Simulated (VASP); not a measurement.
Runs of VASP 6.6.1 on BaO. Symmetry: Fm-3m, No. 225, cubic system. The conventional cell has a = 5.581 Å, b = 5.581 Å, c = 5.581 Å, α = 90.00°, β = 90.00°, γ = 90.00°. Ba (site symmetry m-3m) has 6 O at 2.79 Å as nearest neighbours. O (site symmetry m-3m) has 6 Ba at 2.79 Å as nearest neighbours. The cell was built by a generator and isn't the measured one.

| task | level | spin | cell | k mesh | cutoff (eV) | grid for exact exchange (PRECFOCK) | exchange at q = 0 | screening parameter | gap on the mesh (eV) | pressure (GPa) |
| --- | --- | --- | --- | --- | --- | --- | --- | --- | --- | --- |
| relaxation of cell and atoms | PBE | off | relaxed | 6 × 6 × 5 | 600 | - | - | - | 2.05 | 0.5 |
| electrostatic potential | PBE | off | I4/mmm, 21.94 Å³/atom | 6 × 6 × 5 | 520 | - | - | - | 2.05 | 0.6 |
| band structure | PBE0 | off | I4/mmm, 21.94 Å³/atom | 5 × 5 × 3 | 520 | Fast | truncated | - | (a) | -1.1 |
| band structure | HSE06 | off | I4/mmm, 21.94 Å³/atom | 5 × 5 × 4 | 520 | Fast | - | 0.2 1/A | 3.43 | -1.1 |
| band structure | PBE | off | I4/mmm, 21.94 Å³/atom | 6 × 6 × 5 | 520 | - | - | - | 2.05 | - |

Alike in all rows: potentials or basis VASP PAW PBE potentials, release 64 (Ba_sv, O); smearing gaussian 0.02 eV.

Fill in the values left out.

(a) 4.14.

Caveats: spin-orbit coupling is left out, which moves the levels of the heavy elements; an odd mesh through Γ misses points on the zone boundary, where band edges often lie (some runs); the PAW data sets were made with another functional, which shifts forces and pressure a little (some runs); the run breaks the cell's symmetry a little (some runs).

A k mesh can miss the band edges, and the runs leave out spin-orbit coupling on Ba.

Timing: 5 timed runs behind this (inputs of 4 atoms) took 44 s to 2.6 h of wall time each (median 2.7 min), on one MPI rank of Intel Xeon Platinum 8488C (Sapphire Rapids). Of these: PBE cell relaxation, 2.1 min; PBE band structure, 2.7 min; PBE0 band structure, 97 min; HSE06 band structure, 2.6 h. Launch command: `mpirun -np 1 vasp_std > vasp.out`. Each time covers all that its run computed. The hosts were shared with other jobs.
